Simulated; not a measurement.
Level of theory: DFT PBE, scalar-relativistic, plane waves, PAW. Settings: cutoff 420 eV, Γ-centred meshes spaced at most about 0.3 Å⁻¹, and about 0.25 Å⁻¹ or finer for metals (2π included), Gaussian smearing. No spin polarisation.

Each guess is relaxed in cell and atoms at zero pressure, on a coarse mesh first where it starts far from rest and then on a converged one. The steps can't lower the symmetry of the start, but it can rise. Energies are static (0 K, no zero-point motion).

Two unrelaxed guesses for Si2Ru2N:

A. (collinear spin from parallel moments)

```yaml
crystal:
  lattice:
    - [2.94305, 0.00000, 0.00000]
    - [-1.47152, 2.54875, 0.00000]
    - [0.00000, 0.00000, 7.69477]
  atoms:
    - { symbol: Si, position: [0.33333, 0.66667, 0.14100] }
    - { symbol: Si, position: [0.66667, 0.33333, 0.85900] }
    - { symbol: Ru, position: [0.33333, 0.66667, 0.66700] }
    - { symbol: Ru, position: [0.66667, 0.33333, 0.33300] }
    - { symbol: N, position: [0.00000, 0.00000, 0.00000] }
```

B. (collinear spin from parallel moments)

```yaml
crystal:
  lattice:
    - [-1.89136, 1.89136, 4.51721]
    - [1.89136, -1.89136, 4.51721]
    - [1.89136, 1.89136, -4.51721]
  atoms:
    - { symbol: Si, position: [0.63735, 0.63735, 0.00000] }
    - { symbol: Si, position: [0.36265, 0.36265, 0.00000] }
    - { symbol: Ru, position: [0.75000, 0.25000, 0.50000] }
    - { symbol: Ru, position: [0.25000, 0.75000, 0.50000] }
    - { symbol: N, position: [0.00000, 0.00000, 0.00000] }
```

**Question.** Where do they end, and which end is lower?

**Answer.** A ends lower, by 1.13 eV/atom. A: P-3m1 at 11.5 Å³/atom → P-3m1 at 11.4 Å³/atom; B: I4/mmm at 12.9 Å³/atom → I4/mmm at 14.9 Å³/atom. The shortest distance is 2.08 Å (Si–N) in the end of A and 2.23 Å (Si–Si) in the end of B. The end of B holds Si–Si pairs (shortest 2.23 Å); in the end of A the shortest Si–Si distance is 2.80 Å, near bonding range too. End of A. Conventional cell: a = 2.804 Å, c = 8.384 Å. Si has 3 N at 2.08 Å and 3 Ru at 2.38 Å; Ru is surrounded by 3 Si at 2.38 Å and 9 Ru at 2.78–2.80 Å; around N lie 6 Si at 2.08 Å. End of B. Conventional cell: a = 4.249 Å, c = 8.275 Å. Si is surrounded by 1 Si at 2.23 Å, 4 Ru at 2.33 Å and 5 N at 3.02–3.20 Å; Ru has 4 Si at 2.33 Å, 4 N at 2.97 Å and 4 Ru at 3.00 Å; N has 8 Ru at 2.97 Å and 10 Si at 3.02–3.20 Å.

Ends held by symmetry can be saddle points.
